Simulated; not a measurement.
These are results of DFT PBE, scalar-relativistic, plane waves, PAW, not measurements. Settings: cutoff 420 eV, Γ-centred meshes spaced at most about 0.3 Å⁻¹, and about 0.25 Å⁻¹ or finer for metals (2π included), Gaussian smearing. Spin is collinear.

Temperature and zero-point effects are left out.

Two relaxed structures of MnB₅:

1. (parallel moments up to 2.0 μB)

Space group P-6m2 (No. 187). a = 2.936 Å, b = 2.936 Å, c = 6.060 Å, α = 90.00°, β = 90.00°, γ = 120.00°
| atom | site | symmetry | x | y | z |
| --- | --- | --- | --- | --- | --- |
| Mn | 1a | -6m2 | 0.0000 | 0.0000 | 0.0000 |
| B | 1d | -6m2 | 0.3333 | 0.6667 | 0.5000 |
| B | 2h | 3m. | 0.3333 | 0.6667 | 0.7642 |
| B | 2i | 3m. | 0.6667 | 0.3333 | 0.7171 |

2. (parallel moments up to 1.8 μB)

Space group R-3m:H (No. 166). a = 2.922 Å, b = 2.922 Å, c = 18.061 Å, α = 90.00°, β = 90.00°, γ = 120.00°
```json
{"atom": "Mn", "site": "3a", "symmetry": "-3m", "x": "0.0000", "y": "0.0000", "z": "0.0000"}
{"atom": "B", "site": "3b", "symmetry": "-3m", "x": "0.3333", "y": "0.6667", "z": "0.1667"}
{"atom": "B", "site": "6c", "symmetry": "3m", "x": "0.3333", "y": "0.6667", "z": "0.2558"}
{"atom": "B", "site": "6c", "symmetry": "3m", "x": "0.0000", "y": "0.0000", "z": "0.2393"}
```

Task: Which form is favoured at zero pressure, and by what margin per atom?

Result: Cell 2 is lower, by 45 meV/atom. Cell 1 has space group P-6m2 (No. 187), 7.5 Å³/atom and no gap on its mesh; cell 2 has space group R-3m (No. 166), 7.4 Å³/atom and no gap. Counting B atoms around Mn (those within 1.25 times the shortest such distance or 1.15 times the sum of covalent radii; a plus sign parts nearer from farther groups), cell 1 has Mn 12 and cell 2 has Mn 6+6. Cell 1 and cell 2 both hold B–B nets. Even the lower one lies +0.09 eV/atom against the reference forms of the elements (uncorrected), so neither is stable at this level. Both come from invented guesses.

The magnetic state reached may not be the lowest. Cells relaxed within their symmetry can be saddle points. Some candidate types were left out of the draw beforehand, so a known form may be missing.
